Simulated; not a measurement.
## Calculated with an electronic-structure code: CdAu, single run

Input:

```yaml
crystal:
  lattice:
    - [0.0, 2.552803, 2.552803]
    - [2.552803, 0.0, 2.552803]
    - [2.552803, 2.552803, 0.0]
  atoms:
    - { symbol: Cd, position: [0.0, 0.0, 0.0] }
    - { symbol: Au, position: [0.5, 0.5, 0.5] }
  symmetry: { tolerance: 0.0003 }
kpoints:
  mp_grid: { grid: [6, 6, 6], shift: [0, 0, 0] }
magnetization:
  spin_polarized: false
scf:
  occupations: { method: cold, width: 0.0687 }
  mixing: { preconditioner: kerker }
hamiltonian:
  pseudopotentials: { kind: paw }
  xc: revpbe
basis:
  ecutwfc: 420
  ecutrho_ratio: 4
output:
  forces: true
  stress: true
  eigenvalues: true
```

Run with:

```bash
dft run input.yaml --threads 1 --pin off --max-ram 2560MiB --backend cpu --events-out ev --progress --plain --runs-dir out
```

Origin of the cell: a known structure type with other elements, at an estimated volume, so it need not be a known compound.

Output (shortened):

```
SCF iter   1: F=—  HF=-21418.365420 eV  Δρ=3.66e-3  dr2=3.89e-3
SCF iter   2: F=—  HF=-21418.365200 eV  S|Δr|=    0.00e0  Δρ=1.48e-3  dr2=5.36e-4
SCF iter   3: F=—  HF=-21418.365050 eV  S|Δr|=    0.00e0  Δρ=4.41e-4  dr2=2.98e-5
SCF iter   4: F=—  HF=-21418.365038 eV  S|Δr|=    0.00e0  Δρ=7.87e-5  dr2=1.26e-6
SCF iter   5: F=—  HF=-21418.365038 eV  S|Δr|=    0.00e0  Δρ=2.30e-5  dr2=1.86e-7
SCF iter   6: F=-21418.365038 eV  HF=-21418.365038 eV  S|Δr|=    0.00e0  Δρ=8.19e-6  dr2=1.84e-8
SCF 1 converged in 6 iterations: F = -21418.365038 eV  dr2 = 1.84e-8
SCF converged after 6 iterations
Stability not checked: this state was not tested for a lower state beside it, because cold or Methfessel-Paxton smearing, or corrected tetrahedra, fill the levels in a way that the test cannot read (fill_not_monotonic; […]
Free energy (F): -21418.365038 eV
Harris-Foulkes:  -21418.365038 eV  (|F-HF|=4.49e-9)
Internal energy: -21418.364688 eV  (E = F + TS)
E sigma→0 (E₀):  -21418.364921 eV
Entropy (-TS):   -0.000350 eV (-0.175 meV/atom)
Fermi energy:    20.915088 eV
--- Per-component energies (eV) ---
  E_band       = -496.520311
  E_kinetic    = 1120.776203
  E_local      = -4361.418846  (includes V_loc(G=0)·N_el)
  E_nonlocal   = 103.546276
  E_hartree    = 2021.623600
  E_xc         = -410.440343
  E_vxc        = -504.174735  (∫ρ·V_xc dr)
  E_paw        = -13804.201246  (= ΣΔE_a)
  E_vpaw       = -898.491878  (= ΣTr[D̂ρ^β])
  E_aug_tail   = 0.001430  (compensation charges beyond the density's cutoff)
  E_ewald      = -6088.137106
  E_core_change = -0.114656  (= ΣΔE_core)
  E_smearing   = -0.000350  (= −TS)
  Σ components = -21418.365038   (vs F -21418.365038, Δ=0.00e0)
--- Forces (eV/Å), atoms counted from 1 ---
  atom   1  Cd    -0.000000    -0.000000    -0.000000
  atom   2  Au     0.000000    -0.000000     0.000000
  max |Σ_I F_I| component: 0.0 eV/Å
--- Stress (GPa, compression-positive) ---
       50.260101      -0.000000      -0.000000
        0.000000      50.260101       0.000000
       -0.000000       0.000000      50.260101
  P = ⅓ Tr σ = 50.2601 GPa (502.601 kbar)
```

Caveats: forces of this functional can be a tenth off on datasets made under PBE; no moments, though an odd count or open d shells may carry them; no spin-orbit coupling, though heavy elements are present; the given cell is far from equilibrium, with atoms too close or a volume far off; the k mesh is coarse if the cell is a metal.

It ran for 3.9 s of wall time on 1 CPU thread(s) of a shared host, from the program's own first density.
